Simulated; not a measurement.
Geometry optimisation: input, command and trajectory.

```yaml
crystal:
  lattice:
    - [0.0, 4.3204699101, 4.3204699101]
    - [4.3204699101, 0.0, 4.3204699101]
    - [4.3204699101, 4.3204699101, 0.0]
  atoms:
    - { symbol: Te, position: [0.5, 0.5, 0.5] }
    - { symbol: Te, position: [0.25, 0.25, 0.25] }
    - { symbol: Te, position: [0.75, 0.75, 0.75] }
    - { symbol: I, position: [0.0, 0.0, 0.0] }
basis:
  ecutwfc: 420
kpoints:
  mp_grid: { grid: [4, 4, 4] }
hamiltonian:
  xc: pbe
scf:
  occupations: { method: gaussian, width: 0.1 }
  lower_state_search: "off"
output:
  forces: true
  stress: true
  eigenvalues: true
relax:
  adjacent_minimum: "off"
  f_tol: 0.04
  max_steps: 70
  cell: { stress_tol: 0.4 }
```

```bash
dft run input.yaml --threads 1 --pin off --max-ram 2560MiB --backend cpu --events-out ev --progress --plain --runs-dir out
```

Theory: DFT PBE, scalar-relativistic, plane waves, PAW.

Of 4 frames 4 are shown, positions in Å and forces in eV/Å; the SCF threshold varies from step to step. Steps run on the plane waves of an earlier cell, with a Pulay correction in the pressure. The basis is chosen afresh for the last frame, the zero of the energies, and at times for earlier ones too; energy and pressure step there, also at an unchanged geometry.

```xyz
4
Lattice="0.0000 4.3205 4.3205 4.3205 0.0000 4.3205 4.3205 4.3205 0.0000" Properties=species:S:1:pos:R:3:forces:R:3 pbc="T T T" step=1 free_energy_over_end_meV_per_atom=289.95 pressure_GPa=-6.36
Te    4.3205    4.3205    4.3205    0.0000    0.0000    0.0000
Te    2.1602    2.1602    2.1602    0.0000    0.0000    0.0000
Te    6.4807    6.4807    6.4807    0.0000    0.0000    0.0000
I     0.0000    0.0000    0.0000    0.0000    0.0000    0.0000
4
Lattice="0.0000 4.1098 4.1098 4.1098 0.0000 4.1098 4.1098 4.1098 0.0000" Properties=species:S:1:pos:R:3:forces:R:3 pbc="T T T" step=2 free_energy_over_end_meV_per_atom=86.15 pressure_GPa=-4.81
Te    4.1098    4.1098    4.1098    0.0000    0.0000    0.0000
Te    2.0549    2.0549    2.0549    0.0000    0.0000    0.0000
Te    6.1648    6.1648    6.1648    0.0000    0.0000    0.0000
I     0.0000    0.0000    0.0000    0.0000    0.0000    0.0000
4
Lattice="0.0000 3.8992 3.8992 3.8992 0.0000 3.8992 3.8992 3.8992 0.0000" Properties=species:S:1:pos:R:3:forces:R:3 pbc="T T T" step=3 free_energy_over_end_meV_per_atom=-0.93 pressure_GPa=0.21
Te    3.8992    3.8992    3.8992    0.0000    0.0000    0.0000
Te    1.9496    1.9496    1.9496    0.0000    0.0000    0.0000
Te    5.8488    5.8488    5.8488    0.0000    0.0000    0.0000
I     0.0000    0.0000    0.0000    0.0000    0.0000    0.0000
4
Lattice="0.0000 3.8992 3.8992 3.8992 0.0000 3.8992 3.8992 3.8992 0.0000" Properties=species:S:1:pos:R:3:forces:R:3 pbc="T T T" step=4 free_energy_over_end_meV_per_atom=0.00 pressure_GPa=0.19
Te    3.8992    3.8992    3.8992    0.0000    0.0000    0.0000
Te    1.9496    1.9496    1.9496    0.0000    0.0000    0.0000
Te    5.8488    5.8488    5.8488    0.0000    0.0000    0.0000
I     0.0000    0.0000    0.0000    0.0000    0.0000    0.0000
```

The start puts this composition into another compound's structure type, which needn't suit it. At the end the space group is Fm-3m (tolerance 0.05 Å).

Time: 13 s on 1 thread of Intel(R) Xeon(R) CPU @ 2.80GHz (Skylake/Cascade Lake) (shared host), peak memory 0.5 GiB.

The k mesh is coarse. Spin polarisation was left out, and a magnetic state may lie lower.